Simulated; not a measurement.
The cell is Al₄SbP₃ as one 8-atom ordering (P-43m) on the zincblende lattice; cell and atoms were relaxed with r2SCAN. The symmetry is P-43m (No. 215, cubic); conventional cell a = 5.650 Å, 22.55 Å³ an atom. P is surrounded by 4 Al at 2.41 Å; Al is surrounded by 3 P at 2.41 Å and 1 Sb at 2.57 Å; Sb is surrounded by 4 Al at 2.57 Å.

```
P Al Sb
1.0
     5.65040    0.00000    0.00000
     0.00000    5.65040    0.00000
     0.00000    0.00000    5.65040
P Al Sb
3 4 1
Direct
  0.50000 0.00000 0.00000
  0.00000 0.50000 0.00000
  0.00000 0.00000 0.50000
  0.23697 0.76303 0.76303
  0.76303 0.23697 0.76303
  0.76303 0.76303 0.23697
  0.23697 0.23697 0.23697
  0.50000 0.50000 0.50000
```

3 runs of a PAW code on this cell differ in the functional (and in the settings that go with it). Levels are in eV from each run's valence top; v1 is the last filled band, c1 the first empty one.

Run A, mean stress 0.0 GPa (compression positive):
```
point     v5     v3     v1    c1    c2    c3
    Γ  -2.38   0.00   0.00  0.90  1.87  1.87
    X  -2.61  -1.90  -1.07  2.61  2.64  3.57
    M  -2.62  -1.29  -0.62  3.36  3.36  3.65
    R  -1.24  -0.30  -0.30  2.38  2.38  2.38
```

Run B, mean stress -0.3 GPa (compression positive):
```
point     v5     v3     v1    c1    c2    c3
    Γ  -2.52   0.00   0.00  1.85  2.85  2.85
    X  -2.81  -2.03  -1.14  3.62  3.71  4.65
    M  -2.82  -1.39  -0.67  4.44  4.44  4.70
    R  -1.34  -0.32  -0.32  3.34  3.34  3.34
```

Run C, mean stress +1.3 GPa (compression positive):
```
point     v5     v3     v1    c1    c2    c3
    Γ  -2.27   0.00   0.00  0.60  1.56  1.56
    X  -2.56  -1.82  -1.03  2.27  2.30  3.19
    M  -2.54  -1.23  -0.60  2.95  2.95  3.28
    R  -1.19  -0.28  -0.28  1.93  1.93  1.93
```

Question: Match the runs to PBE, r2SCAN, PBE0.

Answer: A is r2SCAN, B is PBE0, C is PBE. In order of the gap: PBE 0.60, r2SCAN 0.90, PBE0 1.85 eV. The stress vanishes for r2SCAN, which relaxed the cell.

The cell comes from a prototype generator: it can be a known phase or a hypothetical one. Spin polarisation is off.

No spin-orbit coupling is included; it can move band edges with weight on the heavy atoms by tenths of an eV.

The stress of a hybrid is loosely converged in these runs.

The meshes of the hybrids are coarse, so their gaps aren't converged to the digits shown.

Wall time of the runs with 8 atoms in the input: r2SCAN single point, 10 s; PBE band structure, 10 s; PBE relaxation, 22 s; r2SCAN relaxation, 32 s; PBE0 single point, 3.1 min. They ran on 4 threads of Intel Xeon at 2.5 GHz (Skylake/Cascade Lake). Launch command: `dft run input.yaml --threads 4 --pin off --max-ram 6451MiB --backend cpu --events-out ev --progress --plain --runs-dir out`. Each time covers all that its run computed. The hosts were shared with other jobs. The program was a development build.
